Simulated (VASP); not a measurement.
A run of VASP 6.6.1:

File INCAR:

```
PREC = Accurate ; ENCUT = 520
EDIFF = 1E-7 ; ISMEAR = 0
SIGMA = 0.03 ; LREAL = F
LASPH = T ; NELM = 100
ALGO = Normal ; ISIF = 2
LWAVE = F ; LCHARG = T
LDIPOL = T ; IDIPOL = 3
DIPOL = 0.5 0.5 0.506 ; GGA = PE
LVHAR = T ; LVACPOTAV = T
KPAR = 8
```

File KPOINTS:

```
Automatic mesh
0
Gamma
  6 6 1
```

File POSCAR:

```
BaZrO3                                  
1.0
    4.2349500000      0.0000000000      0.0000000000
    0.0000000000      4.2349500000      0.0000000000
    0.0000000000      0.0000000000     33.0572750000
  Ba              O               Zr            
     5    15     5
Direct
     1.0000000000000000    1.0000000000000000    0.2160656501417019
     0.0000000000000000    1.0000000000000000    0.3407664364439461
     1.0000000000000000    1.0000000000000000    0.4683028287909722
     1.0000000000000000    1.0000000000000000    0.5969348973502456
     1.0000000000000000    0.0000000000000000    0.7279349450351883
     0.5000000000000000    0.5000000000000000    0.2118187199796220
     0.0000000000000000    0.5000000000000000    0.2747543479114560
     0.5000000000000000    1.0000000000000000    0.2747543479114560
     0.5000000000000000    0.5000000000000000    0.3397587296461202
     0.0000000000000000    0.5000000000000000    0.4037688309439320
     0.5000000000000000    1.0000000000000000    0.4037688309439320
     0.5000000000000000    0.5000000000000000    0.4680414669578700
     1.0000000000000000    0.5000000000000000    0.5321681444630724
     0.5000000000000000    1.0000000000000000    0.5321681444630724
     0.5000000000000000    0.5000000000000000    0.5963936368732738
     1.0000000000000000    0.5000000000000000    0.6601747279312690
     0.5000000000000000    1.0000000000000000    0.6601747279312690
     0.5000000000000000    0.5000000000000000    0.7248942609426001
     0.0000000000000000    0.5000000000000000    0.7865231224373110
     0.5000000000000000    0.0000000000000000    0.7865231224373110
     0.5000000000000000    0.5000000000000000    0.2739128624203724
     0.5000000000000000    0.5000000000000000    0.4035873458832653
     0.5000000000000000    0.5000000000000000    0.5320548850553511
     0.5000000000000000    0.5000000000000000    0.6597772072723329
     0.5000000000000000    0.5000000000000000    0.7851146298330584
```

Potentials or basis: VASP PAW PBE potentials, release 64 (Ba_sv, O, Zr_sv).

The run is started by

```sh
$ cat potpaw_PBE.64/Ba_sv/POTCAR potpaw_PBE.64/O/POTCAR potpaw_PBE.64/Zr_sv/POTCAR > POTCAR
$ mpirun -np 8 vasp_std > vasp.out
```

Hardware: 8 MPI ranks on AMD EPYC 9R45 (Zen 5), with other jobs on the host.

Question: Estimate the wall time of this run.

Answer: Wall time 4.7 min on 8 MPI ranks on AMD EPYC 9R45 (Zen 5), on a shared host, peak memory 0.85 GiB a rank. Counts: scf iterations 30, k points 10.
